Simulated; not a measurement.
All numbers below come from an electronic-structure code, DFT PBE, scalar-relativistic, plane waves, PAW. All cells share a 420 eV cutoff and Γ-centred k meshes spaced at most about 0.3 Å⁻¹ (about 0.25 or finer for metals, 2π included). No spin polarisation.

All energies are static (0 K, no zero-point motion).

Problem. Which of these relaxed structures of GeSe3 is the lowest in energy?
A.

```cif
data_structure
_symmetry_space_group_name_H-M 'Pm-3m'
_symmetry_Int_Tables_number 221
_cell_length_a 4.3788
_cell_length_b 4.3788
_cell_length_c 4.3788
_cell_angle_alpha 90.000
_cell_angle_beta 90.000
_cell_angle_gamma 90.000
_cell_volume 83.96
loop_
_atom_site_label
_atom_site_type_symbol
_atom_site_symmetry_multiplicity
_atom_site_Wyckoff_symbol
_atom_site_fract_x
_atom_site_fract_y
_atom_site_fract_z
_atom_site_occupancy
Ge1 Ge 1 a 0.00000 0.00000 0.00000 1
Se1 Se 3 c 0.00000 0.50000 0.50000 1
```

B.

```cif
data_structure
_symmetry_space_group_name_H-M 'P6_3/mmc'
_symmetry_Int_Tables_number 194
_cell_length_a 8.4446
_cell_length_b 8.4446
_cell_length_c 9.6656
_cell_angle_alpha 90.000
_cell_angle_beta 90.000
_cell_angle_gamma 120.000
_cell_volume 596.92
loop_
_atom_site_label
_atom_site_type_symbol
_atom_site_symmetry_multiplicity
_atom_site_Wyckoff_symbol
_atom_site_fract_x
_atom_site_fract_y
_atom_site_fract_z
_atom_site_occupancy
Ge1 Ge 2 a 0.00000 0.00000 0.50000 1
Ge2 Ge 2 d 0.66667 0.33333 0.25000 1
Se1 Se 12 k 0.83793 0.67585 0.37306 1
```

C.

```cif
data_structure
_symmetry_space_group_name_H-M 'P6_3/mmc'
_symmetry_Int_Tables_number 194
_cell_length_a 6.0398
_cell_length_b 6.0398
_cell_length_c 5.4146
_cell_angle_alpha 90.000
_cell_angle_beta 90.000
_cell_angle_gamma 120.000
_cell_volume 171.06
loop_
_atom_site_label
_atom_site_type_symbol
_atom_site_symmetry_multiplicity
_atom_site_Wyckoff_symbol
_atom_site_fract_x
_atom_site_fract_y
_atom_site_fract_z
_atom_site_occupancy
Ge1 Ge 2 c 0.33333 0.66667 0.25000 1
Se1 Se 6 h 0.82239 0.64478 0.25000 1
```

D.

```cif
data_structure
_symmetry_space_group_name_H-M 'I4/mmm'
_symmetry_Int_Tables_number 139
_cell_length_a 3.7747
_cell_length_b 3.7747
_cell_length_c 14.7871
_cell_angle_alpha 90.000
_cell_angle_beta 90.000
_cell_angle_gamma 90.000
_cell_volume 210.69
loop_
_atom_site_label
_atom_site_type_symbol
_atom_site_symmetry_multiplicity
_atom_site_Wyckoff_symbol
_atom_site_fract_x
_atom_site_fract_y
_atom_site_fract_z
_atom_site_occupancy
Ge1 Ge 2 a 0.00000 0.00000 0.00000 1
Se1 Se 2 b 0.50000 0.50000 0.00000 1
Se2 Se 4 d 0.50000 0.00000 0.25000 1
```

Solution. B. The next of these, D, lies 62 meV/atom higher. Forms: B P6_3/mmc; D I4/mmm; C P6_3/mmc; A Pm-3m. Counting Se atoms around Ge (those within 1.25 times the shortest such distance or 1.15 times the sum of covalent radii; the shortest distance is added where it exceeds 1.18 times the sum of covalent radii): B has Ge 6; D has Ge 4; C has Ge 12 from 3.0 Å; A has Ge 12 from 3.1 Å. B holds Se–Se pairs (shortest 2.38 Å) (bonds between like non-metal atoms; other contacts aren't counted). All come from invented guesses. Even the lowest of the cells shown lies +0.11 eV/atom against the elements.

Weakly bound directions are ill-defined at this level, which has no dispersion term (I4/mmm), and this can change margins and order among such cells. Cells relaxed within their symmetry can be saddle points. Some types were kept out of the candidates beforehand, so the set may lack a known form.
